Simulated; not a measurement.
# armchair graphene nanoribbon (N = 8, H edges): bands under strain

Wanted: the relaxed geometry and the bands of the armchair graphene nanoribbon (N = 8, H edges).

Method: DFT PBE, plane waves, PAW; relaxation of a wire's period, in the first sound run; inputs show where later runs differ.

### 1. Set-up

The cell holds 20 atoms: 16 C and 4 H. Cell: a = 17.462 Å, b = 7.000 Å, c = 4.260 Å, α = 90.0°, β = 90.0°, γ = 90.0°. Vacuum lies along a and b. The structure's axis is c.

### 2. Relaxing the period

Band widths follow the bond lengths, so the wire is relaxed first. The atoms and the third cell vector are free; the box across stays fixed as vacuum. A Fermi-Dirac smearing is set since the result may be a metal. The pressure printed is a third of the stress's trace over the whole box, vacuum included; only the stress along the axis is relaxed.

File input.yaml:

```yaml
crystal:
  lattice:
    - [17.462, 0.0, 0.0]
    - [0.0, 7.0, 0.0]
    - [0.0, 0.0, 4.26]
  atoms:
    - { symbol: C, position: [0.253501728, 0.5, 0.0] }
    - { symbol: C, position: [0.394351124, 0.5, 0.0] }
    - { symbol: C, position: [0.53520052, 0.5, 0.0] }
    - { symbol: C, position: [0.676049915, 0.5, 0.0] }
    - { symbol: C, position: [0.253501728, 0.5, 0.333333333] }
    - { symbol: C, position: [0.394351124, 0.5, 0.333333333] }
    - { symbol: C, position: [0.53520052, 0.5, 0.333333333] }
    - { symbol: C, position: [0.676049915, 0.5, 0.333333333] }
    - { symbol: H, position: [0.799541111, 0.5, 0.374413146] }
    - { symbol: H, position: [0.200435231, 0.5, 0.458920188] }
    - { symbol: C, position: [0.323926426, 0.5, 0.5] }
    - { symbol: C, position: [0.464775822, 0.5, 0.5] }
    - { symbol: C, position: [0.605625218, 0.5, 0.5] }
    - { symbol: C, position: [0.746474613, 0.5, 0.5] }
    - { symbol: C, position: [0.323926426, 0.5, 0.833333333] }
    - { symbol: C, position: [0.464775822, 0.5, 0.833333333] }
    - { symbol: C, position: [0.605625218, 0.5, 0.833333333] }
    - { symbol: C, position: [0.746474613, 0.5, 0.833333333] }
    - { symbol: H, position: [0.200435231, 0.5, 0.874413146] }
    - { symbol: H, position: [0.799541111, 0.5, 0.958920188] }
kpoints:
  mp_grid: { grid: [1, 1, 19] }
scf:
  occupations: { method: fermi_dirac, width: 0.05 }
hamiltonian:
  xc: pbe
relax:
  cell: { fix: [a, b, alpha, beta, gamma] }
  max_steps: 45
  f_tol: 0.03
```

On the command line:

```bash
dft run input.yaml --threads 4 --pin off --max-ram 16384MiB --backend cpu --events-out ev --progress --plain --runs-dir out
```

Numbers of over 12 decimals in the logs are rounded to 6 here.

The log of the run:

```text
Engine: dft, aarch64-unknown-linux-gnu
Pseudopotentials: kind: paw
Pseudopotential: C, paw, valence charge 4, recommended cutoff 420 eV (normal), C.paw
Pseudopotential: H, paw, valence charge 1, recommended cutoff 420 eV (normal), H.paw
Functional definition: PBE
  parameter kappa = 0.804
  parameter beta = 0.066725
  exchange = pbe_x(kappa = kappa, mu = beta*pi^2/3)
  correlation = pbe_c(beta = beta)
Crystal: 20 atoms, lattice volume = 520.717 Å³
Basis set: ecut = 420 eV, 10167 PW (Γ), exchange–correlation on 240×96×60 points (8 copies of the dense FFT grid, shifted against one another)
Bands: 54, of which v1, the nominal top of the filled ones, is band 34 counted from 1 (33 counted from 0)
Symmetry: 8 space group operations
Space group: Pmma (ITA 51), of the structure as read, at distance tolerance 8.0e-5 Å
k-points: 10 of 19
Non-local potential: C, projectors of the file, l = 0: 2, l = 1: 2, l = 2: 1
Non-local potential: H, projectors of the file, l = 0: 2, l = 1: 1
PAW form: soft (Blöchl's): semilocal exchange-correlation on the pseudo side does not see the compensation charge
PAW one-centre angular grid: C, 110 points (default); XC on 64 Gauss nodes
PAW one-centre angular grid: H, 110 points (default); XC on 64 Gauss nodes
Initial density: superposition of atomic densities (neutral atoms: chi_scale 0, normalization atom), corrected by the library's trained network
Initial wavefunctions: pseudopotential atomic-orbital guess
Functional: x = pbe(κ = 0.804, μ = 0.219515), c = pbe(β = 0.066725)
SCF iter   1: F=—  HF=-4078.057753 eV  |F-HF|=—  |Δ(HF+E_count)|=         —  Δρ=2.43e-3  dr2=1.16e-1  ethr=1.77e-3  ⟨swp⟩=9.8  Hψ=3200  notcnv=0  defer=84
preconditioner: auto → Resta (q_TF=auto, 1.943 Å⁻¹)  ε∞=1.9  [insulator: Δε(μ)=0.228 eV  Ē_g=14.173 eV  σ=0.050 eV  W_gap=0.81  n_scr=72 (ndim 8)  ℏωp=13.4 eV  f_vac=0.622  D(μ)=0.36/eV (n_scr^D=0)  ε∞_Penn≈1.9  vacuum switching on, ρ_ref=1.5e-2 e/Å³]
SCF iter   2: F=—  HF=-4078.039918 eV  |F-HF|=—  |Δ(HF+E_count)|=   1.78e-2  Δρ=2.02e-3  dr2=4.48e-2  ethr=1.71e-4  ⟨swp⟩=2.5  Hψ=885  notcnv=0  defer=121
SCF iter   3: F=—  HF=-4078.032854 eV  |F-HF|=—  |Δ(HF+E_count)|=   7.06e-3  Δρ=9.25e-4  dr2=5.66e-3  ethr=6.59e-5  ⟨swp⟩=2.0  Hψ=697  notcnv=0  defer=121
SCF iter   4: F=—  HF=-4078.033122 eV  |F-HF|=—  |Δ(HF+E_count)|=   2.69e-4  Δρ=3.13e-4  dr2=5.97e-4  ethr=8.32e-6  ⟨swp⟩=2.2  Hψ=731  notcnv=0  defer=121
SCF iter   5: F=—  HF=-4078.033548 eV  |F-HF|=—  |Δ(HF+E_count)|=   4.26e-4  Δρ=9.27e-5  dr2=3.65e-5  ethr=8.77e-7  ⟨swp⟩=2.0  Hψ=774  notcnv=0  defer=121
SCF iter   6: F=—  HF=-4078.033675 eV  |F-HF|=—  |Δ(HF+E_count)|=   1.27e-4  Δρ=2.83e-5  dr2=3.37e-6  ethr=5.37e-8  ⟨swp⟩=2.3  Hψ=885  notcnv=0  defer=121
SCF iter   7: F=—  HF=-4078.033676 eV  |F-HF|=—  |Δ(HF+E_count)|=   1.31e-6  Δρ=6.04e-6  dr2=1.86e-7  ethr=4.96e-9  ⟨swp⟩=2.3  Hψ=717  notcnv=0  defer=121
SCF iter   8: F=-4078.033676 eV  HF=-4078.033676 eV  |F-HF|=4.24e-8  |Δ(HF+E_count)|=   7.64e-8  Δρ=2.48e-6  dr2=2.65e-8  ethr=1.47e-10  ⟨swp⟩=5.0  Hψ=1766  notcnv=0
SCF 1 converged in 8 iterations: F = -4078.033676 eV  dr2 = 2.65e-8
  greatest PAW one-centre occupation: 0.674 electrons in one spin orbital (limit 2), on the C atom at site 16 (counted from 0), in its partial waves of l = 0
relax step   1: F+E_penalty+E_count = -4078.03367619 eV  Δ(F+E_penalty+E_count) = +0.000e0 eV  max|allowed force component| = 2.438e0 eV/Å  Δτ_max = 0.0000 Å  P = +0.529 GPa  Ω = 520.717 Å³  fix = [a, b, alpha, beta, gamma]  reactions: a +0.604, b +0.105 GPa  (8 SCF iters, dr2 threshold 1.00e-7 eV, accepted)
Crystal: 20 atoms, lattice volume = 524.489 Å³
Basis set: ecut = 420 eV, 10275 PW (Γ), exchange–correlation on 240×96×60 points (8 copies of the dense FFT grid, shifted against one another)
Initial density: handed on by an earlier stage of this run
Initial wavefunctions: those handed on with the density
iter 1 solved again at ethr=1.18e-4 eV; its pass at ethr=3.10e-3 eV (dr2=8.06e-2 eV) is discarded
SCF iter   1: F=—  HF=-4078.251649 eV  |F-HF|=—  |Δ(HF+E_count)|=         —  Δρ=4.59e-3  dr2=8.42e-2  ethr=1.18e-4  ⟨swp⟩=5.5  Hψ=2316  notcnv=0
preconditioner: auto → Resta (q_TF=auto, 1.941 Å⁻¹)  ε∞=1.9  [insulator: Δε(μ)=0.232 eV  Ē_g=13.878 eV  σ=0.050 eV  W_gap=0.82  n_scr=72 (ndim 8)  ℏωp=13.4 eV  f_vac=0.627  D(μ)=0.35/eV (n_scr^D=0)  ε∞_Penn≈1.9  vacuum switching on, ρ_ref=1.4e-2 e/Å³]
SCF iter   2: F=—  HF=-4078.232687 eV  |F-HF|=—  |Δ(HF+E_count)|=   1.90e-2  Δρ=1.94e-3  dr2=1.49e-2  ethr=1.18e-4  ⟨swp⟩=2.7  Hψ=978  notcnv=0
SCF iter   3: F=—  HF=-4078.231462 eV  |F-HF|=—  |Δ(HF+E_count)|=   1.23e-3  Δρ=9.06e-4  dr2=5.06e-3  ethr=2.19e-5  ⟨swp⟩=2.2  Hψ=847  notcnv=0  defer=1
SCF iter   4: F=—  HF=-4078.230917 eV  |F-HF|=—  |Δ(HF+E_count)|=   5.44e-4  Δρ=3.07e-4  dr2=4.21e-4  ethr=7.44e-6  ⟨swp⟩=2.1  Hψ=704  notcnv=0  defer=1
SCF iter   5: F=—  HF=-4078.231030 eV  |F-HF|=—  |Δ(HF+E_count)|=   1.13e-4  Δρ=9.65e-5  dr2=3.03e-5  ethr=6.20e-7  ⟨swp⟩=2.0  Hψ=738  notcnv=0  defer=1
SCF iter   6: F=-4078.231039 eV  HF=-4078.231039 eV  |F-HF|=6.34e-7  |Δ(HF+E_count)|=   8.67e-6  Δρ=2.08e-5  dr2=1.70e-6  ethr=2.94e-9  ⟨swp⟩=3.6  Hψ=2085  notcnv=0
SCF 2 converged in 6 iterations: F = -4078.231039 eV  dr2 = 1.70e-6
  greatest PAW one-centre occupation: 0.676 electrons in one spin orbital (limit 2), on the C atom at site 17 (counted from 0), in its partial waves of l = 0
relax step   2: F+E_penalty+E_count = -4078.23103932 eV  Δ(F+E_penalty+E_count) = -1.974e-1 eV  max|allowed force component| = 7.440e-1 eV/Å  Δτ_max = 0.0467 Å  P = +0.154 GPa  Ω = 524.489 Å³  energy of the carried Pulay correction = -3.865e-3 eV  fix = [a, b, alpha, beta, gamma]  reactions: a +0.378, b +0.096 GPa  (6 SCF iters, dr2 threshold 2.00e-6 eV, accepted)
Crystal: 20 atoms, lattice volume = 525.018 Å³
Basis set: ecut = 420 eV, 10295 PW (Γ), exchange–correlation on 240×96×60 points (8 copies of the dense FFT grid, shifted against one another)
iter 1 solved again at ethr=1.57e-5 eV; its pass at ethr=3.10e-3 eV (dr2=1.07e-2 eV) is discarded
SCF iter   1: F=—  HF=-4078.249905 eV  |F-HF|=—  |Δ(HF+E_count)|=         —  Δρ=1.70e-3  dr2=1.10e-2  ethr=1.57e-5  ⟨swp⟩=2.7  Hψ=2114  notcnv=0  defer=1
preconditioner: auto → Resta (q_TF=auto, 1.941 Å⁻¹)  ε∞=1.9  [insulator: Δε(μ)=0.262 eV  Ē_g=13.880 eV  σ=0.050 eV  W_gap=0.86  n_scr=72 (ndim 8)  ℏωp=13.4 eV  f_vac=0.625  D(μ)=0.27/eV (n_scr^D=0)  ε∞_Penn≈1.9  vacuum switching on, ρ_ref=1.4e-2 e/Å³]
SCF iter   2: F=—  HF=-4078.247372 eV  |F-HF|=—  |Δ(HF+E_count)|=   2.53e-3  Δρ=7.33e-4  dr2=2.30e-3  ethr=1.57e-5  ⟨swp⟩=2.0  Hψ=778  notcnv=0
SCF iter   3: F=—  HF=-4078.247107 eV  |F-HF|=—  |Δ(HF+E_count)|=   2.66e-4  Δρ=3.68e-4  dr2=9.24e-4  ethr=3.39e-6  ⟨swp⟩=2.2  Hψ=804  notcnv=0
SCF iter   4: F=—  HF=-4078.247076 eV  |F-HF|=—  |Δ(HF+E_count)|=   3.11e-5  Δρ=9.09e-5  dr2=3.30e-5  ethr=1.36e-6  ⟨swp⟩=2.1  Hψ=697  notcnv=0
SCF iter   5: F=—  HF=-4078.247078 eV  |F-HF|=—  |Δ(HF+E_count)|=   2.03e-6  Δρ=3.02e-5  dr2=3.49e-6  ethr=4.85e-8  ⟨swp⟩=2.0  Hψ=786  notcnv=0
SCF iter   6: F=-4078.247078 eV  HF=-4078.247078 eV  |F-HF|=6.49e-8  |Δ(HF+E_count)|=   5.10e-7  Δρ=7.26e-6  dr2=1.75e-7  ethr=2.94e-9  ⟨swp⟩=4.1  Hψ=1597  notcnv=0
SCF 3 converged in 6 iterations: F = -4078.247078 eV  dr2 = 1.75e-7
  greatest PAW one-centre occupation: 0.678 electrons in one spin orbital (limit 2), on the C atom at site 17 (counted from 0), in its partial waves of l = 0
relax step   3: F+E_penalty+E_count = -4078.24707816 eV  Δ(F+E_penalty+E_count) = -1.604e-2 eV  max|allowed force component| = 4.578e-2 eV/Å  Δτ_max = 0.0152 Å  P = +0.065 GPa  Ω = 525.018 Å³  energy of the carried Pulay correction = -4.406e-3 eV  fix = [a, b, alpha, beta, gamma]  reactions: a +0.000, b +0.094 GPa  (6 SCF iters, dr2 threshold 2.00e-6 eV, accepted)
[...]
relax step   4: F+E_penalty+E_count = -4078.24715906 eV  Δ(F+E_penalty+E_count) = -8.090e-5 eV  max|allowed force component| = 1.430e-2 eV/Å  Δτ_max = 0.0018 Å  P = +0.028 GPa  Ω = 525.133 Å³  energy of the carried Pulay correction = -4.522e-3 eV  fix = [a, b, alpha, beta, gamma]  reactions: a -0.004, b +0.094 GPa  (5 SCF iters, dr2 threshold 1.31e-7 eV, accepted)
Initial wavefunctions: pseudopotential atomic-orbital guess (no wavefunctions were taken with the density)
iter 1 solved again at ethr=3.99e-7 eV; its pass at ethr=3.10e-3 eV (dr2=2.72e-4 eV) is discarded
SCF iter   1: F=—  HF=-4078.250548 eV  |F-HF|=—  |Δ(HF+E_count)|=         —  Δρ=4.99e-5  dr2=9.62e-7  ethr=3.99e-7  ⟨swp⟩=11.6  Hψ=6056  notcnv=0  defer=5
preconditioner: auto → Resta (q_TF=auto, 1.941 Å⁻¹)  ε∞=1.9  [insulator: Δε(μ)=0.254 eV  Ē_g=13.887 eV  σ=0.050 eV  W_gap=0.85  n_scr=72 (ndim 8)  ℏωp=13.4 eV  f_vac=0.625  D(μ)=0.29/eV (n_scr^D=0)  ε∞_Penn≈1.9  vacuum switching on, ρ_ref=1.4e-2 e/Å³]
SCF iter   2: F=—  HF=-4078.251244 eV  |F-HF|=—  |Δ(HF+E_count)|=   6.96e-4  Δρ=2.53e-5  dr2=2.38e-7  ethr=1.41e-9  ⟨swp⟩=3.0  Hψ=1085  notcnv=0  defer=4
SCF iter   3: F=—  HF=-4078.251543 eV  |F-HF|=—  |Δ(HF+E_count)|=   2.99e-4  Δρ=2.92e-6  dr2=1.91e-8  ethr=3.50e-10  ⟨swp⟩=2.5  Hψ=841  notcnv=0  defer=4
SCF iter   4: F=—  HF=-4078.251549 eV  |F-HF|=—  |Δ(HF+E_count)|=   6.03e-6  Δρ=6.24e-7  dr2=2.93e-9  ethr=2.81e-11  ⟨swp⟩=2.2  Hψ=760  notcnv=0  defer=4
SCF iter   5: F=—  HF=-4078.251549 eV  |F-HF|=—  |Δ(HF+E_count)|=   6.35e-9  Δρ=3.64e-7  dr2=1.54e-9  ethr=4.31e-12  ⟨swp⟩=2.3  Hψ=762  notcnv=0  defer=4
SCF iter   6: F=-4078.251549 eV  HF=-4078.251549 eV  |F-HF|=5.56e-10  |Δ(HF+E_count)|=  8.65e-10  Δρ=8.53e-8  dr2=7.42e-11  ethr=1.00e-12  ⟨swp⟩=3.4  Hψ=1920  notcnv=0
SCF 5 converged in 6 iterations: F = -4078.251549 eV  dr2 = 7.42e-11
relax step   5: F+E_penalty+E_count = -4078.25154930 eV  Δ(F+E_penalty+E_count) = -4.390e-3 eV  max|allowed force component| = 1.382e-2 eV/Å  Δτ_max = 0.0000 Å  P = +0.039 GPa  Ω = 525.133 Å³  fix = [a, b, alpha, beta, gamma]  reactions: a -0.006, b +0.116 GPa  stress off target by 6.46e-3 GPa on what of the cell is left free  SCF on the basis re-selected at this cell (its energy is not comparable with the rows above)  (6 SCF iters)
basis re-selected at this cell: Δ(F+E_penalty+E_count) = -4.390e-3 eV, ΔP = +0.010 GPa vs the last step (what re-selecting the basis moved, of the pressure what is left beyond the Pulay correction that the steps carried, after the strain that the cell walked since its last selection, with what the two solves' SCF thresholds leave and, on support functions, any second-order correction that the steps lacked; it is no m [...]
SCF converged after 6 iterations
Free energy (F): -4078.251549 eV
Harris-Foulkes:  -4078.251549 eV  (|F-HF|=5.56e-10)
Internal energy: -4078.248754 eV  (E = F + TS)
E sigma→0 (E₀):  -4078.250152 eV
Entropy (-TS):   -0.002795 eV (-0.140 meV/atom)
Fermi energy:    -0.805544 eV
--- Per-component energies (eV) ---
  E_band       = -659.081594
  E_kinetic    = 1505.359908
  E_local      = -13606.929987  (includes V_loc(G=0)·N_el)
  E_nonlocal   = 443.814049
  E_hartree    = 6052.376998
  E_xc         = -802.206721
  E_vxc        = -994.597160  (∫ρ·V_xc dr)
  E_paw        = -1591.632915  (= ΣΔE_a)
  E_vpaw       = -111.477647  (= ΣTr[D̂ρ^β])
  E_aug_tail   = -0.005427  (compensation charges beyond the density's cutoff)
  E_ewald      = 3920.975341
  E_smearing   = -0.002795  (= −TS)
  E_closure    = -0.000000  (closes the sum)
  Σ components = -4078.251549   (vs F -4078.251549, Δ=0.00e0)
--- Forces (eV/Å), atoms counted from 1 ---
  atom   1  C     -0.00556191     0.00000000     0.01382105
  atom   2  C     -0.00172234    -0.00000000    -0.00719581
  atom   3  C      0.00010915     0.00000000     0.00101410
  atom   4  C     -0.00331851    -0.00000000    -0.00176775
  atom   5  C     -0.00556191    -0.00000000    -0.01382105
  atom   6  C     -0.00172234     0.00000000     0.00719581
  atom   7  C      0.00010915    -0.00000000    -0.00101410
  atom   8  C     -0.00331851     0.00000000     0.00176775
  atom   9  H     -0.00439419    -0.00000000    -0.00326944
  atom  10  H      0.00439419     0.00000000     0.00326944
  atom  11  C      0.00331851    -0.00000000    -0.00176775
  atom  12  C     -0.00010915     0.00000000     0.00101410
  atom  13  C      0.00172234    -0.00000000    -0.00719581
  atom  14  C      0.00556191     0.00000000     0.01382105
  atom  15  C      0.00331851     0.00000000     0.00176775
  atom  16  C     -0.00010915    -0.00000000    -0.00101410
  atom  17  C      0.00172234     0.00000000     0.00719581
  atom  18  C      0.00556191    -0.00000000    -0.01382105
  atom  19  H      0.00439419    -0.00000000    -0.00326944
  atom  20  H     -0.00439419     0.00000000     0.00326944
  max |Σ_I F_I| component: 2.60e-18 eV/Å
--- Stress (GPa, compression-positive) ---
       -0.006371      -0.000000       0.000000
       -0.000000       0.115850       0.000000
        0.000000       0.000000       0.006457
  P = ⅓ Tr σ = 0.0386 GPa (0.386 kbar)
--- Relaxed structure (4 steps of the walk, 4 accepted, 1 SCFs on fresh bases) ---
  F+E_penalty+E_count = -4078.25154930 eV   max|allowed force component| = 1.382e-2 eV/Å   (the final SCF, on the basis selected at the relaxed cell)
  cell:  # Å, volume = 525.1326 Å³
    - [17.462, 0, 0]
    - [0, 7.0, 0]
    - [0, 0, 4.296126]
  atoms:
    - { symbol: C, position: [0.254439, 0.5, 0.0071922] }
    - { symbol: C, position: [0.393957, 0.5, -9.772451094566294e-5] }
    - { symbol: C, position: [0.535234, 0.5, 0.000606498] }
    - { symbol: C, position: [0.676550, 0.5, -0.000611019] }
    - { symbol: C, position: [0.254439, 0.5, 0.326141] }
    - { symbol: C, position: [0.393957, 0.5, 0.333431] }
    - { symbol: C, position: [0.535234, 0.5, 0.332727] }
    - { symbol: C, position: [0.676550, 0.5, 0.333944] }
    - { symbol: H, position: [0.800443, 0.5, 0.387668] }
    - { symbol: H, position: [0.199533, 0.5, 0.445665] }
    - { symbol: C, position: [0.323427, 0.5, 0.499389] }
    - { symbol: C, position: [0.464743, 0.5, 0.500606] }
    - { symbol: C, position: [0.606019, 0.5, 0.499902] }
    - { symbol: C, position: [0.745537, 0.5, 0.507192] }
    - { symbol: C, position: [0.323427, 0.5, 0.833944] }
    - { symbol: C, position: [0.464743, 0.5, 0.832727] }
    - { symbol: C, position: [0.606019, 0.5, 0.833431] }
    - { symbol: C, position: [0.745537, 0.5, 0.826141] }
    - { symbol: H, position: [0.199533, 0.5, 0.887668] }
    - { symbol: H, position: [0.800443, 0.5, 0.945665] }
```

It took 30 s on 4 threads of Arm Neoverse V1, shared host; peak memory 1.1 GiB; 96 s of CPU time.

Step by step:

| step | energy less that of the first step (eV) | largest force component (eV/Å) | pressure (GPa) | volume (Å³) |
| --- | --- | --- | --- | --- |
| 1 | 0.0000 | 2.4377 | 0.53 | 520.72 |
| 2 | -0.1974 | 0.7440 | 0.15 | 524.49 |
| 3 | -0.2134 | 0.0458 | 0.07 | 525.02 |
| 4 | -0.2135 | 0.0143 | 0.03 | 525.13 |
| 5* | -0.2179 | 0.0138 | 0.04 | 525.13 |

Relaxation steps marked * repeat the geometry before them on a plane-wave basis chosen anew for their cell, so energy and pressure can jump there.

The run keeps the 8 symmetry operations that it works with, so distortions that break them were not tested.

| cell as run | before | after | change |
| --- | --- | --- | --- |
| c (Å) | 4.260 | 4.296 | +0.8 % |

The atoms that moved most (Å, along periodic axes as changes of fractional coordinates times the final cell, across vacuum about the mean position):

| atom | dx | dy | dz | length |
| --- | --- | --- | --- | --- |
| H10 | -0.016 | 0.000 | -0.057 | 0.059 |
| H20 | 0.016 | 0.000 | -0.057 | 0.059 |
| H19 | -0.016 | 0.000 | 0.057 | 0.059 |
| H9 | 0.016 | 0.000 | 0.057 | 0.059 |
| C1 | 0.016 | 0.000 | 0.031 | 0.035 |
| C5 | 0.016 | 0.000 | -0.031 | 0.035 |
| C14 | -0.016 | 0.000 | 0.031 | 0.035 |
| C18 | -0.016 | 0.000 | -0.031 | 0.035 |

Numbers from this step:

- energy at zero smearing: -4078.2502 eV
- cell length along the wire: 4.296 Å

The cell's length comes to 4.296 Å with spin left out.

(Continued in part 2 of 3.)

[Logs are printed without paths, hosts, clocks, repeated set-up lines and the standing remarks that a program may print on its own settings, such as how far it seeks lower states.]

[Hosts, paths, dates, database ids (printed as entryN), source tags and the programs' standing remarks are cut or masked in the printed files.]
